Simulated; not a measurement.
# PdS (rocksalt type): a single-point run

The task is a single-point run on PdS (rocksalt type). The structure is shown as the input types it.

Program: an electronic-structure code. Level of theory: DFT, PBE, all-electron LAPW, scalar-relativistic. These are calculated values, not measurements.

1 further run of the same task is left out (set aside as unsound or not needed).

## Step 1: Starting point

Symmetry: Fm-3m, No. 225, cubic system. Conventional cell: a = 5.053 Å, b = 5.053 Å, c = 5.053 Å, α = 90.00°, β = 90.00°, γ = 90.00°. Pd (site symmetry m-3m) has 6 S at 2.53 Å as nearest neighbours. S (site symmetry m-3m) is surrounded by 6 Pd at 2.53 Å.

Structure file:

```cif
data_structure
_symmetry_space_group_name_H-M 'P 1'
_symmetry_Int_Tables_number 1
_cell_length_a 3.5731
_cell_length_b 3.5731
_cell_length_c 3.5731
_cell_angle_alpha 60.000
_cell_angle_beta 60.000
_cell_angle_gamma 60.000
_cell_volume 32.26
loop_
_atom_site_label
_atom_site_type_symbol
_atom_site_fract_x
_atom_site_fract_y
_atom_site_fract_z
_atom_site_occupancy
Pd1 Pd 0.00000 0.00000 0.00000 1
S1 S 0.50000 0.50000 0.50000 1
```

## Step 2: The run

The input, input.yaml:

```yaml
crystal:
  lattice:
    - [0.0, 2.5265422312, 2.5265422312]
    - [2.5265422312, 0.0, 2.5265422312]
    - [2.5265422312, 2.5265422312, 0.0]
  atoms:
    - { symbol: Pd, position: [0.0, 0.0, 0.0] }
    - { symbol: S, position: [0.5, 0.5, 0.5] }
kpoints:
  mp_grid: { grid: [12, 12, 12] }
scf:
  occupations: { method: gaussian, width: 1.0 }
  max_iter: 100
hamiltonian:
  xc: pbe
  pseudopotentials: { kind: all_electron, lapw: { basis_error: 0.001 } }
output:
  forces: true
  stress: true
  eigenvalues: true
basis:
  ecutwfc: 320
```

Started as:

```
$ dft run input.yaml --threads 1 --pin off --max-ram 2048MiB --backend cpu --events-out ev --progress --plain --runs-dir out
```

What happens when this is run?

The run converged and reported no error. That alone doesn't make the input a sound one.

In the input, scf.occupations.method is gaussian; scf.occupations.width is 1.0. A smearing of this width stands for electrons at many thousands of kelvin; it empties bonding states and fills antibonding ones.

To check: set scf.occupations.method to fermi_dirac and scf.occupations.width to 0.08.

Run times: of two timed runs behind this (inputs of 2 atoms), the shorter needed 18 s of wall time and the longer 22 s, on one thread of Arm Neoverse V2. The hosts were shared, so the times are rough. The program was a development build.
